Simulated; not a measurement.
**AuCu3-type ZrAl3**

Level of theory: DFT, PBE, scalar-relativistic, no spin polarisation; plane waves to 420 eV with PAW datasets, 8×8×8 k-mesh, Gaussian smearing of 0.05 eV; PAW files: the program's generated set soft_2.

Space group Pm-3m (No. 221). a = 4.104 Å, b = 4.104 Å, c = 4.104 Å, α = 90.00°, β = 90.00°, γ = 90.00°
```
atom  site  symmetry       x       y       z
  Zr    1a      m-3m  0.0000  0.0000  0.0000
  Al    3c    4/mm.m  0.0000  0.5000  0.5000
```

The start was a prototype's sites filled with these elements. The Crystallography Open Database lists the compound in space group I4/mmm, so this is a trial structure.

The cell above was scaled in volume, its shape and atoms being fixed by the lattice's symmetry. Energies are counted from the cell above.

The cell is relaxed to zero pressure at this level.

| V (Å³/atom) | ΔE (meV/atom) | P (GPa) |
| --- | --- | --- |
| 16.33 | 18.3 | 6.5 |
| 16.59 | 9.4 | 4.6 |
| 16.94 | 2.3 | 2.2 |
| 17.28 | 0.0 | 0.0 |
| 17.63 | 2.2 | -1.9 |
| 17.98 | 8.3 | -3.7 |
| 18.49 | 24.1 | -6.0 |
| 19.01 | 46.7 | -7.9 |

(1) What do the points give for the equilibrium volume, the bulk modulus and its pressure derivative (third-order Birch–Murnaghan)?

Answer:

(1) V0 = 17.28 Å³/atom, B0 = 102 GPa, B0′ = 4.3.

B0·V0 = 102.2 GPa × 17.28 Å³ = 11.02 eV/atom sets the scale: near the minimum ΔE ≈ ½ B0 V0 x², with x = V/V0 − 1, and a pressure of 1.0 GPa squeezes the volume by about 1 %. At the ends of the curve: x = −5.5 % predicts 16.6 meV/atom and the run gives 18.3; x = +10.0 % predicts 55.3 meV/atom and the run gives 46.7. Compression costs more and expansion less than the parabola says, since the crystal stiffens as it shrinks; B0′ measures that. The run is a metal.

Time and hardware: 8 of the runs behind this (PBE single point; inputs of 4 atoms) took 1.3 to 15 s of wall time each (median 1.4 s), on 2 threads of Arm Neoverse V1. Launch command: `dft run input.yaml --threads 2 --pin off --max-ram 2662MiB --backend cpu --events-out ev --progress --plain --runs-dir out`. The hosts were shared, and the program was a development build.
